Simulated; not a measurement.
Theory: DFT PBE, scalar-relativistic, plane waves, PAW. Settings: cutoff 420 eV, Γ-centred meshes spaced at most about 0.3 Å⁻¹, and about 0.25 Å⁻¹ or finer for metals (2π included), Gaussian smearing. No spin polarisation.

All energies are static (0 K, no zero-point motion).

Question: Which of these relaxed structures of YMg2O2 is the lowest in energy?
A.

```
CELL_PARAMETERS angstrom
1.59656 0.92177 8.07037
-1.59656 0.92177 8.07037
0.00000 -1.84354 8.07037
ATOMIC_POSITIONS crystal
Y 0.00000 0.00000 0.00000
Mg 0.21923 0.21923 0.21923
Mg 0.78077 0.78077 0.78077
O 0.39819 0.39819 0.39819
O 0.60181 0.60181 0.60181
```

B.

```
CELL_PARAMETERS angstrom
3.17866 0.00000 0.00000
-1.58933 2.75280 0.00000
0.00000 0.00000 8.10284
ATOMIC_POSITIONS crystal
Y 0.00000 0.00000 0.00000
Mg 0.33333 0.66667 0.65735
Mg 0.66667 0.33333 0.34265
O 0.66667 0.33333 0.80552
O 0.33333 0.66667 0.19448
```

Answer: A. The other, B, lies 11 meV/atom higher. Forms: A R-3m; B P-3m1. Counting O atoms around Mg and Y (those within 1.25 times the shortest such distance or 1.15 times the sum of covalent radii): A has Y 6, Mg 3; B has Y 6, Mg 3. Both come from invented guesses. Shaken at random and relaxed again, B came back.

The k mesh leaves some 4 meV/atom of noise in the energy of each metallic cell. In R-3m, P-3m1 an odd number of electrons in the primitive cell allows no gap without spin; a larger cell or a magnetic state could open one. A magnetic state wasn't ruled out in cells without spin, among them R-3m, P-3m1. Cells without such a test can be saddle points. Some types were kept out of the candidates beforehand, so the set may lack a known form.
